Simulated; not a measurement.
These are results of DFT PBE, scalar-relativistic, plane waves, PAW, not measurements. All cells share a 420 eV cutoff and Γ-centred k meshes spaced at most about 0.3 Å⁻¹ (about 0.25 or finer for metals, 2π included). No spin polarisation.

All energies are static (0 K, no zero-point motion).

Problem. Which of these relaxed structures of Si₂BiTe₅ is the lowest in energy?
A.

```cif
data_structure
_symmetry_space_group_name_H-M 'P-3m1'
_symmetry_Int_Tables_number 164
_cell_length_a 4.0263
_cell_length_b 4.0263
_cell_length_c 17.2977
_cell_angle_alpha 90.000
_cell_angle_beta 90.000
_cell_angle_gamma 120.000
_cell_volume 242.85
loop_
_atom_site_label
_atom_site_type_symbol
_atom_site_symmetry_multiplicity
_atom_site_Wyckoff_symbol
_atom_site_fract_x
_atom_site_fract_y
_atom_site_fract_z
_atom_site_occupancy
Si1 Si 2 d 0.33333 0.66667 0.40003 1
Bi1 Bi 1 a 0.00000 0.00000 0.00000 1
Te1 Te 1 b 0.00000 0.00000 0.50000 1
Te2 Te 2 d 0.33333 0.66667 0.68496 1
Te3 Te 2 d 0.66667 0.33333 0.88181 1
```

B.

```cif
data_structure
_symmetry_space_group_name_H-M 'P4mm'
_symmetry_Int_Tables_number 99
_cell_length_a 5.3709
_cell_length_b 5.3709
_cell_length_c 8.1435
_cell_angle_alpha 90.000
_cell_angle_beta 90.000
_cell_angle_gamma 90.000
_cell_volume 234.91
loop_
_atom_site_label
_atom_site_type_symbol
_atom_site_symmetry_multiplicity
_atom_site_Wyckoff_symbol
_atom_site_fract_x
_atom_site_fract_y
_atom_site_fract_z
_atom_site_occupancy
Si1 Si 1 a 0.00000 0.00000 0.27221 1
Si2 Si 1 a 0.00000 0.00000 0.97623 1
Bi1 Bi 1 b 0.50000 0.50000 0.58785 1
Te1 Te 2 c 0.50000 0.00000 0.35912 1
Te2 Te 2 c 0.50000 0.00000 0.88277 1
Te3 Te 1 a 0.00000 0.00000 0.62801 1
```

C.

```cif
data_structure
_symmetry_space_group_name_H-M 'I4/m'
_symmetry_Int_Tables_number 87
_cell_length_a 9.2607
_cell_length_b 9.2607
_cell_length_c 6.3572
_cell_angle_alpha 90.000
_cell_angle_beta 90.000
_cell_angle_gamma 90.000
_cell_volume 545.20
loop_
_atom_site_label
_atom_site_type_symbol
_atom_site_symmetry_multiplicity
_atom_site_Wyckoff_symbol
_atom_site_fract_x
_atom_site_fract_y
_atom_site_fract_z
_atom_site_occupancy
Si1 Si 4 d 0.00000 0.50000 0.75000 1
Bi1 Bi 2 b 0.00000 0.00000 0.50000 1
Te1 Te 8 h 0.82244 0.63620 0.00000 1
Te2 Te 2 a 0.00000 0.00000 0.00000 1
```

Solution. A. The next of these, C, lies 76 meV/atom higher. Forms: A P-3m1; C I4/m; B P4mm. Counting Te atoms around Bi and Si (those within 1.25 times the shortest such distance or 1.15 times the sum of covalent radii; a plus sign parts nearer from farther groups): A has Si 6, Bi 6; C has Si 4, Bi 6; B has Si 5, Bi 4+8. B holds Si–Si pairs (shortest 2.41 Å) (bonds between like non-metal atoms; other contacts aren't counted). All come from invented guesses. The lowest form computed isn't among them: it has space group P3m1 (No. 156), 29.8 Å³/atom and lies 18 meV/atom below the best shown. Even the lowest of the cells shown lies +0.04 eV/atom against the elements.

Weakly bound directions are ill-defined at this level, which has no dispersion term (P-3m1), and this can change margins and order among such cells. Spin–orbit coupling, which can matter for Bi and Te, is left out. In P-3m1, I4/m, P4mm an odd number of electrons in the primitive cell allows no gap without spin; a larger cell or a magnetic state could open one. Cells relaxed within their symmetry can be saddle points. Some candidate types were left out of the draw beforehand, so a known form may be missing.
